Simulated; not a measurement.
**(Sr,Ba)O: orderings on the rocksalt lattice**

Small ordered supercells, each relaxed with r2SCAN in a plane-wave code; x is the share of Ba. They stand for particular orderings, not for the random alloy. Simulated, non-magnetic, generated structures, which need not be known phases.

BaSrO2 (R-3m, 4 atoms):
```
Sr Ba O
1.0
     1.88792    1.08999    6.20667
    -1.88792    1.08999    6.20667
     0.00000   -2.17998    6.20667
Sr Ba O
1 1 2
Direct
  0.00000 0.00000 0.00000
  0.50000 0.50000 0.50000
  0.25518 0.25518 0.25518
  0.74482 0.74482 0.74482
```

BaSrO2 (P4/mmm, 4 atoms):
```
Sr O Ba
1.0
     3.79957    0.00000    0.00000
     0.00000    3.79957    0.00000
     0.00000    0.00000    5.36847
Sr O Ba
1 2 1
Cartesian
  0.0000 0.0000 0.0000
  0.0000 0.0000 2.6842
  1.8998 1.8998 0.0000
  1.8998 1.8998 2.6842
```

The end members (d direct, i indirect):

| cell | x | volume (Å³/atom) | gap, PBE (eV) | gap, r2SCAN (eV) | gap, HSE06 (eV) |
| --- | --- | --- | --- | --- | --- |
| SrO (rocksalt) | 0 | 17.17 | 3.32 i (Γ → X) | 3.80 i (Γ → X) | 4.79 i (Γ → X) |
| BaO (rocksalt) | 1 | 21.30 | 2.05 d (X) | 2.38 d (X) | 3.32 d (X) |

Question: Estimate the gaps of BaSrO2 (R-3m, 4 atoms), x = 0.500, and set its volume against the straight line.

Answer: 19.16 Å³ an atom (-0.4 % from the straight line); PBE 2.65 d (F), r2SCAN 3.03 d (F), HSE06 4.00 d (F) eV.

Question: Estimate the gaps of BaSrO2 (P4/mmm, 4 atoms), x = 0.500, and set its volume against the straight line.

Answer: 19.38 Å³ an atom (+0.7 % from the straight line); PBE 2.24 i (M → Γ), r2SCAN 2.62 i (M → Γ), HSE06 3.59 i (M → Γ) eV.

Question: Which of the orderings at x = 0.500 has the lowest r2SCAN energy?

Answer: BaSrO2 (R-3m, 4 atoms); above it BaSrO2 (P4/mmm, 4 atoms) by 29 meV an atom.

The runs are scalar-relativistic, without spin-orbit coupling.

The meshes of the hybrids are coarse, so their gaps aren't converged to the digits shown.

Time and hardware: 21 timed runs behind this (inputs of 2 to 4 atoms) needed 0.32 s to 4.6 min of wall time each (median 6.6 s), on 2 to 4 threads of various AMD EPYC and Arm Neoverse processors. For example: PBE band structure (4 runs), 0.32 to 6 s each; r2SCAN single point (4 runs), 0.54 to 11 s each; PBE relaxation (4 runs), 1.8 to 30 s each; r2SCAN relaxation (4 runs), 1.7 to 38 s each; HSE06 single point (4 runs), 6.8 s to 4.6 min each. The times give a sense of scale, and aren't a controlled comparison. The hosts were shared with other jobs. The program was a development build.
